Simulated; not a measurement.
# ScH3 (BiF3 type): equation of state

One table from this session's results is given with a row withheld; the runs are named, their logs left out.

Program: an electronic-structure code. Level of theory: DFT PBE, scalar-relativistic, plane waves, PAW. These are calculated values, not measurements.

1 further run of the same task is left out (set aside as unsound or not needed). Runs told in other sessions of the task aren't counted.

## The structure to begin with

Symmetry: Fm-3m, No. 225, cubic system. The conventional cell has a = 4.760 Å, b = 4.760 Å, c = 4.760 Å, α = 90.00°, β = 90.00°, γ = 90.00°. Around Sc (site symmetry m-3m) lie 8 H at 2.06 Å. H (site symmetry m-3m) has 8 H at 2.06 Å in its first shell of neighbours. H (site symmetry -43m) has 4 Sc at 2.06 Å and 4 H at 2.06 Å in its first shell of neighbours.

Structure file:

```
Sc H
1.0
     0.00000    2.37978    2.37978
     2.37978    0.00000    2.37978
     2.37978    2.37978    0.00000
Sc H
1 3
Direct
  0.00000 0.00000 0.00000
  0.50000 0.50000 0.50000
  0.25000 0.25000 0.25000
  0.75000 0.75000 0.75000
```

This cell comes from an earlier session at PBE: 6.739 Å³/atom at -0.03 GPa, on a 12×12×12 mesh.

Volume factors to run: 0.980, 1.020, 0.960, 1.040, 1.070, 1.100, 0.945.

The first run:

Input file input.yaml:

```yaml
crystal:
  lattice:
    - [0.0, 2.3638056433, 2.3638056433]
    - [2.3638056433, 0.0, 2.3638056433]
    - [2.3638056433, 2.3638056433, 0.0]
  atoms:
    - { symbol: Sc, position: [0.0, 0.0, 0.0] }
    - { symbol: H, position: [0.5, 0.5, 0.5] }
    - { symbol: H, position: [0.25, 0.25, 0.25] }
    - { symbol: H, position: [0.75, 0.75, 0.75] }
basis:
  ecutwfc: 420
  ecutrho_ratio: 4
kpoints:
  mp_grid: { grid: [12, 12, 12] }
hamiltonian:
  xc: pbe
scf:
  occupations: { method: gaussian, width: 0.05 }
output:
  forces: true
  stress: true
  eigenvalues: true
```

Command:

```console
$ dft run input.yaml --threads 2 --pin off --max-ram 2662MiB --backend cpu --events-out ev --progress --plain --runs-dir out
```

Among the steps run: At 0.980 of the relaxed volume; Scaling the volume by 1.020; Volume × 0.960; Volume × 1.040; At 1.070 of the relaxed volume; Volume × 1.100; Volume × 0.945.

One of the session's tables, all rows but one given; the rest of the session is left out.

It belongs to the step «Energy and pressure against volume». 

| volume (Å³/atom) | energy (meV/atom) | pressure (GPa) |
| --- | --- | --- |
| 6.368 | 7.60 | 6.92 |
| 6.469 | 3.91 | 4.84 |
| 6.604 | 0.94 | 2.29 |
| 6.739 | 0.00 | -0.03 |
| 6.874 | 0.94 | -2.14 |
| 7.008 | ? | ? |
| 7.210 | 10.35 | -6.64 |
| 7.413 | 20.17 | -8.87 |

Estimate the missing values for volume (Å³/atom) = 7.008.

Worked estimate for «energy (meV/atom)». A straight line through the neighbours (6.874, 0.94) and (7.210, 10.35) gives 0.94 + (10.35 − 0.94) × (7.008 − 6.874) / (7.210 − 6.874) = 4.69; a parabola fitted to 4 rows on both sides gives 3.64.

**Answer.** energy (meV/atom): 3.56; pressure (GPa): -4.06. In «energy (meV/atom)» the line misses by +1.13 and the parabola by +0.08.

Cost: 8 of the runs behind this (PBE single point; inputs of 4 atoms) took 0.61 to 9.4 s of wall time each (median 0.62 s), on 2 threads of Arm Neoverse V2. The hosts were shared, so the times are rough. The program was a development build.
